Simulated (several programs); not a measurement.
SnCl₂ (3R-MoS2 type) from semi-empirical methods to plane-wave DFT

SnCl₂ built on the 3R-MoS2 prototype, relaxed with r2SCAN+rVV10 in the unnamed code, was computed with several methods. Space group R3m (No. 160), trigonal; conventional cell a = 4.008 Å, c = 18.732 Å, 28.95 Å³ an atom. Sn has 6 Cl at 2.87 Å; Cl has 3 Sn at 2.87 Å. These are computed values for a spin-unpolarised cell that may be hypothetical; none is a measurement.

```
Sn Cl
1.0
     2.00393    1.15697    6.24385
    -2.00393    1.15697    6.24385
     0.00000   -2.31394    6.24385
Sn Cl
1 2
Direct
  0.00008 0.00008 0.00008
  0.42411 0.42411 0.42411
  0.24247 0.24247 0.24247
```

Gaps and times are for a single point on this cell; volume and bulk modulus come from each method's own relaxation or energy curve at fixed shape, which is too stiff where a cell has free coordinates or axes. Times are rough, from shared hosts (Arm Neoverse V1), and each method has its own mesh and cell size. A double dagger marks a value from a curve with shape and coordinates held. PM6 (MOPAC), PM7 (MOPAC), GFN1-xTB (tblite), GFN2-xTB (tblite) treat a cluster of cells at its zone centre, which samples few k points: where these miss a band edge, the gap comes out too large for that reason alone. Gaps from k meshes are read at a limited set of points (mesh, symmetry points, PBE's band edges), so each method's own least gap may be somewhat smaller. xTB and the PM methods were fitted mostly to molecules, and can miss a solid's gap by electronvolts. Minimal bases can be far off for gaps. Times of the plane-wave ladder aren't listed, since it ran on unlike processors and cards. Curves at held shape can't give the bulk modulus of a layered or molecular crystal, so none is listed. GLLB-SC's gap includes the derivative discontinuity. G0W0 is at finite bands, cutoff and mesh. d marks a direct gap, i an indirect one (no mark: not told apart), a dash a value that wasn't computed or didn't pass its checks.

```csv
method,kind,gap (eV),own volume (Å³/atom),bulk modulus (GPa),atoms computed,processor time
PBE-D3(BJ),semilocal,–,29.61,–,3,–
r2SCAN+rVV10,semilocal,–,28.95,–,3,–
PBE-D4,semilocal,–,30.18,–,3,–
light PBE (260 eV and a coarse mesh),light plane-wave,2.49 i,–,–,3,1.9 s
GFN1-xTB (tblite),tight binding,4.56,–,–,cluster,–
PBE/single zeta (GPAW),small basis,2.54 i,–,–,3,–
GFN2-xTB (tblite),tight binding,4.32,–,–,cluster,–
PM7 (MOPAC),semi-empirical,7.06,–,–,cluster,–
LDA,semilocal,2.35 i,–,–,3,–
PBE/SZV (CP2K),small basis,2.64 i,–,–,3,–
PBE,semilocal,2.48 i,–,–,3,–
PM6 (MOPAC),semi-empirical,6.66,–,–,cluster,–
PBE/DZVP (CP2K),small basis,2.41 i,30.90‡,–,3,–
r2SCAN,semilocal,2.69 i,–,–,3,–
PBE+SOC,semilocal,2.44 i,–,–,3,–
GLLB-SC (GPAW),model potential,4.10,–,–,3,–
Hartree-Fock,exact exchange,8.67 i,–,–,3,–
DDH-PBE0,hybrid,3.77 i,–,–,3,–
G0W0@LDA (140 eV screening cutoff),many-body,3.62,–,–,3,–
HSE06+SOC,hybrid,3.18 i,–,–,3,–
PBE0,hybrid,3.93 i,–,–,3,–
HSE06,hybrid,3.23 i,–,–,3,–
G0W0@r2SCAN (140 eV screening cutoff),many-body,3.83,–,–,3,–
G0W0@HSE06 (140 eV screening cutoff),many-body,4.05,–,–,3,–
G0W0@PBE (210 eV screening cutoff),many-body,3.73,–,–,3,–
```

Against HSE06 (3.23 eV) and with closed or daggered gaps left aside, the nearest gap at the points sampled is that of HSE06+SOC (-0.05 eV) and the farthest that of Hartree-Fock (+5.44 eV). HSE06 is only a yardstick of convenience, and nearness to it can be luck.

Only the rows marked +SOC include spin-orbit coupling.
